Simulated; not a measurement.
Theory: DFT PBE, scalar-relativistic, plane waves, PAW. Several structures of Zn5Ge2O were relaxed, and the powder pattern of one of them was computed from 10° to 70° in 2θ (λ = 1.5406 Å; lines under 1 % are left out).

Cu Kα1 powder pattern (kinematic, no thermal factors).
| 2θ (°) | relative intensity |
| --- | --- |
| 16.92 | 2 |
| 21.26 | 2 |
| 22.38 | 7 |
| 26.51 | 100 |
| 27.02 | 81 |
| 31.88 | 28 |
| 32.23 | 64 |
| 34.23 | 5 |
| 34.67 | 50 |
| 34.86 | 19 |
| 35.74 | 14 |
| 36.47 | 6 |
| 36.50 | 71 |
| 37.37 | 34 |
| 41.71 | 17 |
| 41.72 | 11 |
| 41.93 | 35 |
| 43.30 | 50 |
| 43.36 | 28 |
| 43.42 | 34 |
| 43.87 | 16 |
| 44.41 | 13 |
| 45.65 | 13 |
| 45.68 | 23 |
| 47.12 | 52 |
| 48.05 | 19 |
| 48.14 | 1 |
| 50.11 | 30 |
| 51.49 | 18 |
| 52.26 | 42 |
| 52.33 | 3 |
| 52.39 | 9 |
| 54.24 | 5 |
| 54.60 | 1 |
| 55.46 | 4 |
| 55.72 | 12 |
| 56.74 | 2 |
| 57.84 | 2 |
| 57.97 | 11 |
| 58.45 | 1 |
| 58.55 | 6 |
| 58.94 | 2 |
| 59.25 | 5 |
| 59.60 | 4 |
| 60.25 | 13 |
| 60.81 | 23 |
| 62.26 | 13 |
| 62.98 | 5 |
| 63.89 | 3 |
| 64.63 | 7 |
| 65.49 | 6 |
| 66.63 | 3 |
| 66.75 | 9 |
| 67.20 | 2 |
| 67.35 | 7 |
| 67.45 | 2 |
| 68.06 | 1 |
| 68.80 | 4 |
| 69.11 | 2 |

Question: Which structure gives it?
A.

Space group P-3m1 (No. 164). a = 3.048 Å, b = 3.048 Å, c = 15.314 Å, α = 90.00°, β = 90.00°, γ = 120.00°
```json
{"atom": "Zn", "site": "2d", "symmetry": "3m.", "x": "0.6667", "y": "0.3333", "z": "0.9159"}
{"atom": "Zn", "site": "2d", "symmetry": "3m.", "x": "0.3333", "y": "0.6667", "z": "0.3684"}
{"atom": "Zn", "site": "1b", "symmetry": "-3m.", "x": "0.0000", "y": "0.0000", "z": "0.5000"}
{"atom": "Ge", "site": "2d", "symmetry": "3m.", "x": "0.6667", "y": "0.3333", "z": "0.2240"}
{"atom": "O", "site": "1a", "symmetry": "-3m.", "x": "0.0000", "y": "0.0000", "z": "0.0000"}
```

B.

Space group C2 (No. 5). a = 8.736 Å, b = 6.718 Å, c = 5.150 Å, α = 90.00°, β = 107.05°, γ = 90.00°
```csv
atom,site,symmetry,x,y,z
Zn,2b,2,0.5000,0.7136,0.5000
Zn,2a,2,0.5000,0.0893,0.0000
Zn,2b,2,0.5000,0.2704,0.5000
Zn,4c,1,0.2071,0.1606,0.1231
Ge,4c,1,0.7793,0.8130,0.6999
O,2a,2,0.5000,0.8005,0.0000
```

C.

Space group P4/mmm (No. 123). a = 3.702 Å, b = 3.702 Å, c = 10.180 Å, α = 90.00°, β = 90.00°, γ = 90.00°
```
atom  site  symmetry       x       y       z
  Zn    2h       4mm  0.5000  0.5000  0.2543
  Zn    1b     4/mmm  0.0000  0.0000  0.5000
  Zn    1c     4/mmm  0.5000  0.5000  0.0000
  Zn    1d     4/mmm  0.5000  0.5000  0.5000
  Ge    2g       4mm  0.0000  0.0000  0.8123
   O    1a     4/mmm  0.0000  0.0000  0.0000
```

Answer: B. Its strongest line, at 2θ = 26.51°, has d = λ/(2 sin θ) = 3.359 Å and is the (0 2 0) reflection of the conventional C2 cell with a = 8.736 Å, b = 6.718 Å, c = 5.150 Å, β = 107.0°. The others have their strongest lines at 38.4° (A); 34.2° (C).

The cells needn't be stable.
